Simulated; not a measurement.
## What DFT gives for LuSi2Rh2

```
CELL_PARAMETERS angstrom
-2.02142 2.01459 4.85614
4.04022 0.00540 -0.00327
0.01080 8.02973 0.01607
ATOMIC_POSITIONS crystal
Si 0.73025 0.34798 0.30997
Si 0.72097 0.32617 0.81891
Si 0.24278 0.55910 0.18476
Si 0.27415 0.63373 0.67988
Lu 0.98769 0.00830 0.99970
Lu 0.01714 0.01222 0.50058
Rh 0.46297 0.19733 0.62840
Rh 0.50181 0.30223 0.12998
Rh 0.45475 0.71248 0.89875
Rh 0.47899 0.73059 0.38125
```

The numbers come from plane-wave PAW DFT: PBE, no spin polarisation, 420 eV, 4×5×3 (shifted by 0, 0, 0.5 steps) k points, fermi-dirac occupations (width 0.1 eV). Nothing was relaxed.

Q: Metal or insulator?

A: It is a metal, with about 4.9 states/eV a cell as the mean within 0.25 eV of the Fermi level, mostly Rh d (41 %), Si p (25 %) and Lu d (24 %).

Q: Is it stable against the elements?

A: -0.76 eV an atom against the elements' usual phases (free molecules for gases, crystals otherwise, with no correction for O₂ or N₂), so it is bound against them; other compounds may still compete. Relaxing would lower it.

Q: What does the stress say?

A: The pressure is 16.6 GPa (compression positive), so with the atoms held at these fractions the cell would first expand; the forces are large, so a full relaxation may end otherwise. The principal stresses 12.7, 18.1, 19.1 GPa differ, so its shape would change too.

Q: Where is the largest force?

A: The largest is on Si3: 7.89 eV/Å, components (5.32, 2.00, -5.47). It makes 162° with the line to a nearest neighbour, Rh8 at 2.01 Å, pointing away from it.

Origin: a strained cell with displaced atoms, so it need not be a known compound. Caveats: the k mesh is coarse if the cell is a metal; atoms or cell far from equilibrium.

The run behind this (10 atoms in its input) needed 1.7 min (wall time) on 2 threads (processor not recorded). The program was a development build.
